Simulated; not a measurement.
# The valence band of BAs as photoemission sees it, part 2 of 4

Wanted: projected DOS of BAs, weighted into photoemission and X-ray emission spectra, at several levels of theory.

DFT, r2SCAN, plane-wave PAW, default files, scalar-relativistic (the session's first sound run).

So far. Step 2 (Self-consistent run, DOS and bands): At this level the gap is 1.37 eV on the path.

**3. With spin–orbit coupling**

This step: DFT, r2SCAN, plane-wave PAW, default files, with spin-orbit coupling.

Spin–orbit coupling splits and shifts levels of heavy atoms, so the bands are solved again with spinors.

input.yaml

```yaml
crystal:
  lattice:
    - [0.0, 2.3885, 2.3885]
    - [2.3885, 0.0, 2.3885]
    - [2.3885, 2.3885, 0.0]
  atoms:
    - { symbol: As, position: [0.75, 0.75, 0.75] }
    - { symbol: B, position: [0.0, 0.0, 0.0] }
kpoints:
  mp_grid: { grid: [14, 14, 14] }
  band_path:
    path:
      - [[0.0, 0.0, 0.0], [-0.5, -0.5, 0.0], [-0.375, -0.375, 0.25]]
      - [[-0.375, 0.0, 0.375], [0.0, 0.0, 0.0], [0.0, 0.0, 0.5], [-0.5, -0.25, 0.25], [-0.5, -0.5, 0.0]]
    npoints: 15
scf:
  occupations: { method: fermi_dirac, width: 0.05 }
  n_extra_bands: 16
hamiltonian:
  xc: r2scan
  pseudopotentials: { kind: paw_fr }
output:
  forces: true
  stress: true
  dos:
    projected: true
    de: 0.05
    e_range: [-28, 12]
    nscf_kmesh: { grid: [24, 24, 24] }
    method: { smearing: { sigma: 0.08, scheme: gaussian } }
  fatbands: true
magnetization:
  noncollinear: true
  spin_orbit: true
```

On the command line:

```sh
$ dft run input.yaml --threads 2 --pin off --max-ram 4096MiB --backend cpu --events-out ev --progress --plain --runs-dir out
```

Numbers of over 12 decimals in the logs are rounded to 6 here.

Log:

```text
[...]
non-collinear run that drives no moment, with spin-orbit: no starting moment large enough to seed its density (crystal.atoms[].spin), no starting occupations that ask for one, no magnetisation constraint and no magnetic field, so the semilocal B_xc is pinned to zero
Crystal: 2 atoms, lattice volume = 27.252 Å³
Basis set: ecut = 500 eV, 701 PW (Γ), exchange–correlation on 100×100×100 points (64 copies of the dense FFT grid, shifted against one another)
Bands: 34, of which v1, the nominal top of the filled ones, is band 18 counted from 1 (17 counted from 0)
Symmetry: 24 space group operations + 24 with time reversal
[...]
k-points: 104 of 2744 (time reversal used)
Projection manifold: j_resolved (fully-relativistic pseudo-atomic orbitals)
[...]
SCF iter   1: F=—  HF=-5018.645039 eV  |F-HF|=—  |Δ(HF+E_count)|=         —  Δρ=7.04e-2  dr2=1.60e0  dr2_τ=4.15e-2  dr2_m=0.00e0 (ungated)  ethr=3.10e-3  |M|=0.00e0 ∫|m|=0.00e0 μB  |m|>n=0.0e0 m-floor=0.0e0 τ_xc=0.0e0  β_m=0.30  ⟨swp⟩=6.1  Hψ=22859  notcnv=0  defer=385
[...]
SCF iter   7: F=-5018.331933 eV  HF=-5018.331933 eV  |F-HF|=3.10e-8  |Δ(HF+E_count)|=   1.25e-6  Δρ=1.81e-5  dr2=7.55e-8  dr2_τ=1.23e-10  dr2_m=0.00e0 (ungated)  ethr=5.56e-10  |M|=0.00e0 ∫|m|=0.00e0 μB  |m|>n=0.0e0 m-floor=0.0e0 τ_xc=0.0e0  ⟨swp⟩=9.2  Hψ=19719  notcnv=0
SCF 1 converged in 7 iterations: F = -5018.331933 eV  dr2 = 7.55e-8
[...]
NSCF: frozen V_eff on 92 k-points
[...]
SCF converged after 7 iterations
Magnetization: |M| = 0.0000 μB,  M = (+0.0000, +0.0000, +0.0000) μB
Absolute magnetization: 0.0000 μB (∫|m|)
  site 0: m = (+0.0000, +0.0000, +0.0000) μB, |m| = 0.0000 μB  (R = 0.85 Å)
  site 1: m = (+0.0000, +0.0000, +0.0000) μB, |m| = 0.0000 μB  (R = 0.85 Å)
Free energy (F): -5018.331933 eV
[...]
Internal energy: -5018.331933 eV  (E = F + TS)
E sigma→0 (E₀):  -5018.331933 eV
Fermi energy:    11.730664 eV
[...]
--- Stress (GPa, compression-positive) ---
        0.603118       0.000000      -0.000000
       -0.000000       0.603118       0.000000
       -0.000000       0.000000       0.603118
  P = ⅓ Tr σ = 0.6031 GPa (6.031 kbar)
--- Band table (eV; the first three rows and the last of 104) ---
  k-point 0: bands = [... 14 lower, 11.1041, 11.1041, 11.1041, 11.1041, 14.3470, 14.3470, 14.5477, 14.5477, ... 12 higher]
  k-point 1: bands = [... 14 lower, 10.8013, 10.8013, 10.9271, 10.9283, 14.5766, 14.5766, 14.7462, 14.7462, ... 12 higher]
  k-point 2: bands = [... 14 lower, 10.3895, 10.3895, 10.5261, 10.5280, 14.6657, 14.6657, 15.1797, 15.1797, ... 12 higher]
  k-point 103: bands = [... 14 lower, 5.2890, 5.4259, 5.6473, 5.6646, 16.2367, 16.2675, 16.7095, 16.7098, ... 12 higher]
```

Run time: 38 s. Hardware: 2 threads of Intel Xeon 6975P-C (Granite Rapids), shared host; peak memory 0.79 GiB.

This step gave:

```yaml
free_energy: -5018.3319 eV
fermi_energy: 11.73 eV
gap_by_band_count: 1.329 eV
pressure: 0.6031 GPa
gap_on_the_path: 1.304 eV
```

The electronic bands at the labelled points (eV, zero at the Fermi level; v1 is the highest filled band, c1 the lowest empty one):

| point | v4 | v3 | v2 | v1 | c1 | c2 | c3 | c4 |
| --- | --- | --- | --- | --- | --- | --- | --- | --- |
| Γ | -0.63 | -0.63 | -0.63 | -0.63 | 2.62 | 2.62 | 2.82 | 2.82 |
| 0.47 of the way | -3.43 | -3.43 | -3.30 | -3.30 | 1.26 | 1.26 | 4.50 | 4.50 |
| X | -5.07 | -5.07 | -4.94 | -4.94 | 0.92 | 0.92 | 1.00 | 1.00 |
| 0.53 of the way | -5.97 | -5.91 | -4.83 | -4.82 | 1.14 | 1.14 | 2.52 | 2.56 |
| U | -6.96 | -6.86 | -4.38 | -4.38 | 1.58 | 1.59 | 5.27 | 5.30 |
| jump to K | -6.96 | -6.86 | -4.38 | -4.38 | 1.58 | 1.59 | 5.27 | 5.30 |
| 0.47 of the way | -5.02 | -4.92 | -2.08 | -2.07 | 3.55 | 3.58 | 4.71 | 4.71 |
| Γ | -0.63 | -0.63 | -0.63 | -0.63 | 2.62 | 2.62 | 2.82 | 2.82 |
| 0.47 of the way | -1.90 | -1.90 | -1.76 | -1.76 | 2.71 | 2.71 | 4.08 | 4.08 |
| L | -2.71 | -2.71 | -2.56 | -2.56 | 2.27 | 2.27 | 4.33 | 4.33 |
| 0.53 of the way | -5.74 | -5.66 | -4.13 | -4.06 | 3.70 | 3.71 | 4.41 | 4.50 |
| W | -6.51 | -6.37 | -6.13 | -6.11 | 5.00 | 5.01 | 5.77 | 5.77 |
| 0.47 of the way | -5.90 | -5.79 | -5.67 | -5.66 | 2.60 | 2.64 | 2.81 | 2.81 |
| X | -5.07 | -5.07 | -4.94 | -4.94 | 0.92 | 0.92 | 1.00 | 1.00 |

Of the projections kept (As s, As p, B s, B p, not projected), the largest for each band there; the rest of the weight can lie on other orbitals:

| point | v4 | v3 | v2 | v1 | c1 | c2 | c3 | c4 |
| --- | --- | --- | --- | --- | --- | --- | --- | --- |
| Γ | B p 0.57 | B p 0.57 | B p 0.57 | B p 0.57 | As p 0.51 | As p 0.51 | As p 0.58 | As p 0.58 |
| X | As p 0.52 | As p 0.52 | As p 0.51 | As p 0.51 | B s 0.47 | B s 0.47 | B p 0.55 | B p 0.55 |
| U | As p 0.54 | As p 0.54 | As p 0.51 | As p 0.51 | B p 0.31 | B p 0.30 | B p 0.34 | B p 0.34 |
| K | As p 0.54 | As p 0.54 | As p 0.51 | As p 0.51 | B p 0.31 | B p 0.30 | B p 0.34 | B p 0.34 |
| Γ | B p 0.57 | B p 0.57 | B p 0.57 | B p 0.57 | As p 0.51 | As p 0.51 | As p 0.58 | As p 0.58 |
| L | As p 0.50 | As p 0.50 | B p 0.51 | B p 0.51 | B s 0.46 | B s 0.46 | As p 0.42 | As p 0.42 |

The DOS has structure finer than the step of the table below, so its rows give means over 1 eV, whole bins alone (the curve runs from -18.5 to 11.9 eV). Peaks (eV: height): total -9.2: 1.53, 2.9: 1.43, 4.3: 1.58, 11.6: 1.45; As 4p -9.2: 0.761, -5.0: 0.606, -4.6: 0.595, -4.3: 0.589; B 2p -5.0: 0.527, -4.6: 0.531, -4.3: 0.532, 2.9: 0.516; B 2s -13.8: 0.130, -9.2: 0.512, 2.8: 0.247, 4.8: 0.201; As 4s -13.8: 0.423, -13.4: 0.408, -12.4: 0.435, 2.9: 0.204.

The DOS by E, zero at the Fermi level; means over each step; values in states/eV/cell:

| E (eV) | total | As 4p | B 2p | B 2s | As 4s | As 3d |
| --- | --- | --- | --- | --- | --- | --- |
| -17 | 0.0331 | 0.00129 | 0.00166 | 0.0121 | 0.0179 | 9.7e-8 |
| -16 | 0.217 | 0.0204 | 0.0283 | 0.0610 | 0.106 | 7.4e-6 |
| -15 | 0.355 | 0.0408 | 0.0655 | 0.0775 | 0.169 | 4.2e-5 |
| -14 | 0.589 | 0.0535 | 0.126 | 0.101 | 0.306 | 1.4e-4 |
| -13 | 0.653 | 0.0379 | 0.170 | 0.0649 | 0.379 | 1.6e-4 |
| -12 | 0.153 | 0.00214 | 0.0480 | 0.00343 | 0.0989 | 3.3e-5 |
| -11 | 0 | 0 | 0 | 0 | 0 | 0 |
| -10 | 0.152 | 0.0806 | 0.0249 | 0.0417 | 0.00351 | 7.3e-5 |
| -9 | 0.909 | 0.448 | 0.122 | 0.281 | 0.0515 | 7.1e-4 |
| -8 | 0.361 | 0.164 | 0.0701 | 0.0816 | 0.0429 | 2.7e-4 |
| -7 | 0.463 | 0.228 | 0.153 | 0.0474 | 0.0319 | 3.0e-4 |
| -6 | 0.775 | 0.386 | 0.300 | 0.0531 | 0.0316 | 5.6e-4 |
| -5 | 1.01 | 0.498 | 0.434 | 0.0439 | 0.0248 | 8.0e-4 |
| -4 | 1.00 | 0.494 | 0.454 | 0.0310 | 0.0177 | 9.4e-4 |
| -3 | 0.840 | 0.409 | 0.399 | 0.0163 | 0.00924 | 9.2e-4 |
| -2 | 0.389 | 0.184 | 0.192 | 0.00612 | 0.00350 | 5.2e-4 |
| -1 | 0.105 | 0.0475 | 0.0550 | 9.0e-4 | 5.1e-4 | 1.7e-4 |
| 0 | 6.4e-5 | 2.4e-5 | 3.2e-5 | 3.8e-6 | 2.0e-6 | 1.1e-7 |
| 1 | 0.189 | 0.0441 | 0.0601 | 0.0404 | 0.0227 | 2.2e-4 |
| 2 | 0.591 | 0.141 | 0.206 | 0.0967 | 0.0677 | 6.2e-4 |
| 3 | 1.19 | 0.261 | 0.440 | 0.182 | 0.159 | 0.00117 |
| 4 | 1.03 | 0.330 | 0.365 | 0.0969 | 0.0719 | 8.5e-4 |
| 5 | 1.15 | 0.365 | 0.361 | 0.130 | 0.0836 | 7.3e-4 |
| 6 | 0.992 | 0.293 | 0.331 | 0.0802 | 0.0701 | 5.3e-4 |
| 7 | 0.937 | 0.269 | 0.305 | 0.0802 | 0.0669 | 4.0e-4 |
| 8 | 0.685 | 0.211 | 0.192 | 0.0657 | 0.0251 | 2.8e-4 |
| 9 | 0.853 | 0.252 | 0.236 | 0.0751 | 0.0307 | 2.9e-4 |
| 10 | 0.710 | 0.128 | 0.127 | 0.0263 | 0.0140 | 1.6e-4 |
| 11 | 0.897 | 0.105 | 0.100 | 0.0222 | 0.0184 | 1.3e-4 |

The two runs compared:

| quantity | this run | base run | difference |
| --- | --- | --- | --- |
| gap on the path (eV) | 1.304 | 1.371 | -0.0670 |

One result that differs is the gap on the path, 1.30 eV against 1.37 eV.

**4. With PBEsol**

This step: DFT, PBEsol, plane-wave PAW, default files, scalar-relativistic.

The run is repeated with PBEsol on the same cell, to see how much the levels hang on the functional.

input.yaml, the sections that differ from step 3:

```yaml
scf:
  occupations: { method: fermi_dirac, width: 0.05 }
  n_extra_bands: 8
hamiltonian:
  xc: pbesol
  pseudopotentials: { kind: paw }
output:
  forces: true
  stress: true
  dos:
    projected: true
    de: 0.05
    e_range: [-28, 12]
    nscf_kmesh: { grid: [24, 24, 24] }
  fatbands: true
# crystal, kpoints: as in step 3
# magnetization: removed
```

Log:

```text
[...]
Crystal: 2 atoms, lattice volume = 27.252 Å³
Basis set: ecut = 420 eV, 531 PW (Γ), exchange–correlation on 48×48×48 points (8 copies of the dense FFT grid, shifted against one another)
Bands: 17, of which v1, the nominal top of the filled ones, is band 9 counted from 1 (8 counted from 0)
Symmetry: 24 space group operations
[...]
k-points: 104 of 2744 (time reversal used)
[...]
SCF iter   1: F=—  HF=-4965.770254 eV  |F-HF|=—  |Δ(HF+E_count)|=         —  Δρ=4.84e-3  dr2=8.89e-3  ethr=1.77e-3  ⟨swp⟩=5.3  Hψ=9628  notcnv=0  defer=6
[...]
SCF iter   6: F=-4965.767417 eV  HF=-4965.767417 eV  |F-HF|=2.86e-10  |Δ(HF+E_count)|=   1.01e-7  Δρ=1.13e-6  dr2=2.15e-10  ethr=3.49e-10  ⟨swp⟩=5.7  Hψ=7756  notcnv=0
SCF 1 converged in 6 iterations: F = -4965.767417 eV  dr2 = 2.15e-10
[...]
SCF converged after 6 iterations
Free energy (F): -4965.767417 eV
[...]
Internal energy: -4965.767417 eV  (E = F + TS)
E sigma→0 (E₀):  -4965.767417 eV
Entropy (-TS):   -0.000000 eV (-0.000 meV/atom)
Fermi energy:    11.564646 eV
[...]
--- Stress (GPa, compression-positive) ---
       -0.795138       0.000000       0.000000
       -0.000000      -0.795138       0.000000
       -0.000000       0.000000      -0.795138
  P = ⅓ Tr σ = -0.7951 GPa (-7.951 kbar)
--- Band table (eV; the first three rows and the last of 104) ---
  k-point 0: bands = [... 5 lower, -4.4022, 11.0344, 11.0344, 11.0344, 14.2782, 14.2782, 14.2782, 15.6932, ... 4 higher]
  k-point 1: bands = [... 5 lower, -4.3181, 10.2271, 10.8677, 10.8677, 14.4132, 14.4971, 14.4971, 16.1636, ... 4 higher]
  k-point 2: bands = [... 5 lower, -4.0677, 8.6344, 10.4895, 10.4895, 14.3513, 14.9930, 14.9930, 17.2626, ... 4 higher]
  k-point 103: bands = [... 5 lower, -0.0648, 2.9678, 5.5675, 5.8421, 15.7950, 16.2077, 18.4769, 18.5032, ... 4 higher]
```

Wall time 4.2 s (2 threads); peak memory 0.41 GiB; 8.1 s of CPU time.

Numbers from this step:

```yaml
free_energy: -4965.7674 eV
fermi_energy: 11.56 eV
gap_by_band_count: 1.104 eV
pressure: -0.7951 GPa
share_of_occupied_states_in_no_projected_shell: 0.0037 of the occupied states in the window
gap_on_the_path: 1.085 eV
```

Electronic bands along the path, in eV, zero at the Fermi level; v1 is the highest filled band, c1 the lowest empty one:

| point | v4 | v3 | v2 | v1 | c1 | c2 | c3 | c4 |
| --- | --- | --- | --- | --- | --- | --- | --- | --- |
| Γ | -15.97 | -0.54 | -0.54 | -0.54 | 2.71 | 2.71 | 2.71 | 4.12 |
| 0.47 of the way | -14.79 | -4.26 | -3.07 | -3.07 | 1.15 | 4.19 | 6.49 | 6.49 |
| X | -11.79 | -9.05 | -4.63 | -4.63 | 0.79 | 0.82 | 10.83 | 10.83 |
| 0.53 of the way | -11.75 | -8.93 | -5.57 | -4.46 | 0.98 | 2.33 | 10.07 | 10.17 |
| U | -11.83 | -8.67 | -6.54 | -4.04 | 1.41 | 4.94 | 8.67 | 9.18 |
| jump to K | -11.83 | -8.67 | -6.54 | -4.04 | 1.41 | 4.94 | 8.67 | 9.18 |
| 0.47 of the way | -14.29 | -6.02 | -4.64 | -1.83 | 3.36 | 4.56 | 5.42 | 6.41 |
| Γ | -15.97 | -0.54 | -0.54 | -0.54 | 2.71 | 2.71 | 2.71 | 4.12 |
| 0.47 of the way | -15.09 | -5.11 | -1.60 | -1.60 | 2.53 | 4.01 | 4.01 | 7.09 |
| L | -13.09 | -9.35 | -2.36 | -2.36 | 2.11 | 4.20 | 4.20 | 8.19 |
| 0.53 of the way | -12.45 | -8.78 | -5.32 | -3.78 | 3.44 | 4.24 | 7.05 | 8.49 |
| W | -11.63 | -8.57 | -6.07 | -5.77 | 4.65 | 5.37 | 6.14 | 6.48 |
| 0.47 of the way | -11.70 | -8.82 | -5.46 | -5.33 | 2.45 | 2.55 | 8.94 | 9.20 |
| X | -11.79 | -9.05 | -4.63 | -4.63 | 0.79 | 0.82 | 10.83 | 10.83 |

Of the projections kept (As s, As p, B s, B p, not projected), the largest for each band there; the rest of the weight can lie on other orbitals:

| point | v4 | v3 | v2 | v1 | c1 | c2 | c3 | c4 |
| --- | --- | --- | --- | --- | --- | --- | --- | --- |
| Γ | As s 0.59 | B p 0.57 | B p 0.57 | B p 0.57 | As p 0.57 | As p 0.57 | As p 0.57 | B s 0.56 |
| X | As s 0.65 | As p 0.59 | As p 0.51 | As p 0.51 | B p 0.55 | B s 0.48 | B p 0.48 | B p 0.48 |
| U | As s 0.66 | As p 0.53 | As p 0.54 | As p 0.51 | B p 0.31 | B p 0.35 | B p 0.45 | not projected 0.29 |
| K | As s 0.66 | As p 0.53 | As p 0.54 | As p 0.51 | B p 0.31 | B p 0.35 | B p 0.45 | not projected 0.29 |
| Γ | As s 0.59 | B p 0.57 | B p 0.57 | B p 0.57 | As p 0.57 | As p 0.57 | As p 0.57 | B s 0.56 |
| L | As s 0.60 | As p 0.55 | B p 0.51 | B p 0.51 | B s 0.47 | As p 0.44 | As p 0.44 | not projected 0.69 |

The electronic bands as a text plot (rows in eV, shown from -8.5 to 4.1 only):

```
    3.9 |  +   +                 + +      +++      +++  +   +
    3.3 | +                    +++++++   +           +++    +
    2.8 |+      +       +    ++     ++++++++       ++        +
    2.3 | ++     ++    +    +               +++++++          +
    1.7 |   ++            ++                                  +
    1.2 |     +    ++ + ++                                     +
    0.7 |      +++++++++                                        +
    0.2 |
   -0.4 |                            ***
   -0.9 |**                       ********
   -1.4 |  *                     *  **  * ***
   -1.9 |   *                  **  **    *   **
   -2.5 |    *                *                *****
   -3.0 |    **             **    **               ***
   -3.5 |      **         **     *        *         * *
   -4.1 |     *  **      *        *        *           *
   -4.6 |          ******       **                   *  *       *
   -5.1 |      *               *            *         *      ***
   -5.6 |       *      *      *                        * *****
   -6.2 |               *   **  *                       ****
   -6.7 |        *       ***   *             *
   -7.2 |         *           *               *
   -7.7 |                    *
   -8.3 |          *      ***                  *        **
         Γ           X  U|K            Γ         L        W     X
```

Side by side:

| quantity | this run | base run | difference |
| --- | --- | --- | --- |
| gap on the path (eV) | 1.085 | 1.371 | -0.286 |

The two runs differ clearly in the gap on the path: 1.08 eV against 1.37 eV.

At this level the gap is 1.08 eV on the path.

[end of part 2 of 4]

[Logs are printed without paths, hosts, clocks, repeated set-up lines and the standing remarks that a program may print on its own settings, such as how far it seeks lower states.]

[Hosts, paths, dates, database ids (printed as entryN), source tags and the programs' standing remarks are cut or masked in the printed files.]

[Maps of the electrostatic potential energy from the program leave out the sawtooth potential of an applied field or a dipole correction, so their vacuum need not be flat; work functions include it.]

[Peak lists hold at most the 14 tallest peaks of each spectrum; further lines can be left out.]
